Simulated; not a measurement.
## LiBH4 and its competing phases

The calculation used DFT PBE, scalar-relativistic, plane waves, PAW. All cells share a 420 eV cutoff and Γ-centred k meshes spaced at most about 0.3 Å⁻¹ (2π included). No spin polarisation.

Formation energies are uncorrected and refer to the elements' standard structures at the same level (H₂ as a molecule).

All energies are static (0 K, no zero-point motion). With hydrogen, zero-point motion can shift formation energies by some tens of meV/atom.

The competitors are the elements and 6 reference phases of this chemical system (from databases or known types: B5H9, BH3, LiB, LiB3, LiBH4, LiH), relaxed at the same level; some compounds that the Crystallography Open Database lists (B3H4, B3H5, LiB5H5, LiB6H6) aren't among them, so the margin is a lower bound.

The candidate was reached from: a relaxed cell, shaken at random and relaxed again.

```
Li B H
1.0
     2.08050   -3.71156    0.00000
     2.08050    3.71156    0.00000
    -1.07315    0.00000    6.60970
Li B H
2 2 8
Cartesian
  1.7512 1.0535 0.4776
  1.2146 -1.0535 3.7825
  1.1023 -1.2446 6.2754
  1.6389 1.2446 2.9706
  0.3074 -0.5123 5.7042
  2.7018 -0.6900 0.6234
  1.6243 -2.2649 0.0549
  2.5420 1.5730 2.2044
  2.0054 -1.5730 5.5092
  1.0878 2.2649 3.3597
  0.8440 0.5123 2.3993
  2.1652 0.6900 3.9282
```

Task: Is it stable, and against what?

Result: Not the lowest form: another structure of the same formula lies lower. Its formation energy is -0.326 eV/atom. The lowest competing phase at this composition is this:

```tsv
phase	space group	source	share of atoms	ΔE_f (eV/atom)
LiBH4	Pnma (No. 62)	Materials Project	1.0000	-0.338
```

The candidate lies 12 meV/atom above this phase. Its margin to the true hull is at least that. The candidate matches no cell in the subsets of the Crystallography Open Database and the Materials Project at hand. Such a margin is small enough for a metastable phase. Checks: phonons real on a 2×2×1 q mesh, imaginary between its points (to 16i cm⁻¹, which can come from the interpolation).
